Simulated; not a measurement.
Theory: DFT PBE, scalar-relativistic, plane waves, PAW. Each cell gets a short relaxation within its symmetry: 420 eV, a coarse mesh through Γ, smearing of 0.2 eV, at most 16 steps to 0.08 eV/Å and 0.8 GPa. No spin polarisation. Energies are free energies per atom, good to about 0.1 eV/atom between metallic cells, end volumes are rough, and groups of ends are read at 0.1 Å.

These relaxed cells of LuIn₂SiAu₂ both derive from the bcc lattice, more or less distorted, and differ in how Lu, In, Si and Au are arranged on its sites.

Cell 1.

```cif
data_structure
_symmetry_space_group_name_H-M 'P4/mmm'
_symmetry_Int_Tables_number 123
_cell_length_a 3.4816
_cell_length_b 3.4816
_cell_length_c 10.3971
_cell_angle_alpha 90.000
_cell_angle_beta 90.000
_cell_angle_gamma 90.000
_cell_volume 126.03
loop_
_atom_site_label
_atom_site_type_symbol
_atom_site_symmetry_multiplicity
_atom_site_Wyckoff_symbol
_atom_site_fract_x
_atom_site_fract_y
_atom_site_fract_z
_atom_site_occupancy
Lu1 Lu 1 d 0.50000 0.50000 0.50000 1
In1 In 2 g 0.00000 0.00000 0.70273 1
Si1 Si 1 a 0.00000 0.00000 0.00000 1
Au1 Au 2 h 0.50000 0.50000 0.86311 1
```

Cell 2.

```cif
data_structure
_symmetry_space_group_name_H-M 'P-3m1'
_symmetry_Int_Tables_number 164
_cell_length_a 4.9542
_cell_length_b 4.9542
_cell_length_c 5.8769
_cell_angle_alpha 90.000
_cell_angle_beta 90.000
_cell_angle_gamma 120.000
_cell_volume 124.92
loop_
_atom_site_label
_atom_site_type_symbol
_atom_site_symmetry_multiplicity
_atom_site_Wyckoff_symbol
_atom_site_fract_x
_atom_site_fract_y
_atom_site_fract_z
_atom_site_occupancy
Lu1 Lu 1 b 0.00000 0.00000 0.50000 1
In1 In 2 d 0.33333 0.66667 0.78214 1
Si1 Si 1 a 0.00000 0.00000 0.00000 1
Au1 Au 2 d 0.33333 0.66667 0.28212 1
```

Question: Which ordering is lower in energy, and by how much?

Answer: Cell 2 (P-3m1) is lower; cell 1 (P4/mmm) lies about 0.20 eV/atom higher. Cell 2, 20.8 Å³/atom: Lu is surrounded by 2 Si at 2.94 Å, 6 Au at 3.13 Å and 6 In at 3.31 Å; In has 5 Au at 2.89–2.94 Å, 3 Si at 3.13 Å and 3 Lu at 3.31 Å; Si is surrounded by 2 Lu at 2.94 Å, 6 In at 3.13 Å and 6 Au at 3.31 Å; around Au lie 5 In at 2.89–2.94 Å, 3 Lu at 3.13 Å and 3 Si at 3.31 Å. Cell 1, 21.0 Å³/atom: Lu has 8 In at 3.24 Å, 4 Lu at 3.48 Å and 2 Au at 3.78 Å; In has 4 Au at 2.97 Å, 1 Si at 3.09 Å, 4 Lu at 3.24 Å and 4 In at 3.48 Å; Si is surrounded by 8 Au at 2.84 Å, 2 In at 3.09 Å and 4 Si at 3.48 Å; around Au lie 4 Si at 2.84 Å, 1 Au at 2.85 Å, 4 In at 2.97 Å, 4 Au at 3.48 Å and 1 Lu at 3.78 Å.

Spin–orbit coupling, which can matter for Au, is left out. Cells relaxed within their symmetry can be saddle points. Other orderings may lie lower.

Of two of the runs behind this (PBE cell relaxation; inputs of 6 atoms), the shorter took 16 s of wall time and the longer 28 s, on one thread of AMD EPYC 9R45 (Zen 5). Launch command: `dft run input.yaml --threads 1 --pin off --max-ram 2560MiB --backend cpu --events-out ev --progress --plain --runs-dir out`. The hosts were shared, so the times are rough. The program was a development build.
